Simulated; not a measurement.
A crystal relaxed with r2SCAN in a plane-wave code has space group P-43m (No. 215) and a = 5.468 Å.

```
atom  site       x       y       z
  Xx    1a  0.0000  0.0000  0.0000
  As    4e  0.2286  0.2286  0.2286
  Al    3c  0.5000  0.5000  0.0000
```

r2SCAN gives an indirect gap of 0.83 eV, from Γ to R; the least direct gap is 1.43 eV at Γ. The HSE06 gap is indirect, 1.23 eV (Γ to R), below the direct gap of 1.84 eV at Γ. With PBE the valence top lies at Γ and the conduction bottom at R, 0.58 eV higher; the smallest vertical gap, at Γ, is 1.15 eV. Meshes: r2SCAN 6×6×6, HSE06 4×4×4, PBE 6×6×6. r2SCAN's ε∞ is 9.4 in all directions.

Problem. Which element is Xx?
A. Tl
B. Ga
C. In
D. B

Solution. D. Xx is B: Al3BAs4 as one 8-atom ordering (P-43m) on the zincblende lattice. Around B lie 4 As at 2.17 Å; around As lie 1 B at 2.17 Å and 3 Al at 2.44 Å; around Al lie 4 As at 2.44 Å.

All values are calculated for a non-magnetic cell, which may be hypothetical.

Spin-orbit coupling is left out.

The meshes of the hybrids are coarse, so their gaps aren't converged to the digits shown.

Timing: 7 timed runs behind this (inputs of 8 atoms) took 4 to 51 s of wall time each (median 7.1 s), on 4 threads of Intel Xeon Platinum 8581C (Emerald Rapids). Of these: PBE band structure, 4 s; HSE06 single point, 48 s. This isn't a like-for-like benchmark. The hosts were shared, so the times are rough. The program was a development build.
